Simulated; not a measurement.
# BaO: the cost of one run

Method: DFT r2SCAN, scalar-relativistic, plane waves, PAW.

### 1 The structure to begin with

It takes space group Fm-3m (No. 225, cubic). The conventional cell has a = 5.544 Å, b = 5.544 Å, c = 5.544 Å, α = 90.00°, β = 90.00°, γ = 90.00°. Ba (site symmetry m-3m) has 6 O at 2.77 Å as nearest neighbours. Around O (site symmetry m-3m) lie 6 Ba at 2.77 Å.

Structure file:

```cif
data_structure
_symmetry_space_group_name_H-M 'Fm-3m'
_symmetry_Int_Tables_number 225
_cell_length_a 5.5442
_cell_length_b 5.5442
_cell_length_c 5.5442
_cell_angle_alpha 90.000
_cell_angle_beta 90.000
_cell_angle_gamma 90.000
_cell_volume 170.42
loop_
_atom_site_label
_atom_site_type_symbol
_atom_site_symmetry_multiplicity
_atom_site_Wyckoff_symbol
_atom_site_fract_x
_atom_site_fract_y
_atom_site_fract_z
_atom_site_occupancy
Ba1 Ba 4 a 0.00000 0.00000 0.00000 1
O1 O 4 b 0.50000 0.00000 0.00000 1
```

This cell was relaxed beforehand with the same method: volume 21.30 Å³/atom, gap on the mesh 2.38 eV.

### 2 Plan of the scan

The energy is mapped over a normal mode and a strain (zone-centre modes of the cell shown, which folds in the wave vector (0, 1/2, 1/2) of the primitive cell) (x along [1 0 0], y along [0 1 0], z along [0 0 1] of the conventional cell).

- amplitude of mode 4 (81 cm⁻¹), largest displacement in the unstrained cell: 7 values from −0.292 to 0.292 Å
- equal normal strain along x, y and z: 7 values from −2.50 to 2.50 %

Nothing else is relaxed (the pattern is fixed in fractional coordinates). Energies count from the relaxed high-symmetry cell. Points are written as (first, second).

The modes come from a phonon run on the reference cell, made beforehand.

Displacement patterns for an amplitude of 1 (Å):

```tsv
atom	x1	y1	z1
Ba1	0.000	1.000	0.000
Ba2	0.000	-1.000	0.000
O3	0.000	-0.772	0.000
O4	0.000	0.772	0.000
```

### 3 Grid point (0.000 Å, −2.50 %)

The input, input.yaml:

```yaml
crystal:
  lattice:
    - [0.0, -2.7028013784, -2.7028013784]
    - [0.0, 2.7028013784, -2.7028013784]
    - [5.4056027568, 0.0, 0.0]
  atoms:
    - { symbol: Ba, position: [0.5, 0.5, 0.5] }
    - { symbol: Ba, position: [0.0, 0.0, 0.0] }
    - { symbol: O, position: [0.5, 0.5, 0.0] }
    - { symbol: O, position: [0.0, 0.0, 0.5] }
basis:
  ecutwfc: 520.0
kpoints:
  mp_grid: { grid: [8, 8, 6] }
hamiltonian:
  xc: r2scan
scf:
  occupations: { method: gaussian, width: 0.05 }
output:
  forces: true
  stress: true
  eigenvalues: true
```

Launch:

```
dft run input.yaml --threads 1 --pin off --max-ram 2048MiB --backend cpu --events-out ev --progress --plain --runs-dir out
```

What time and memory should one allow on 1 thread of AMD EPYC 7R13 (Zen 3), shared host?

About 14 s, with a peak of 0.62 GiB.
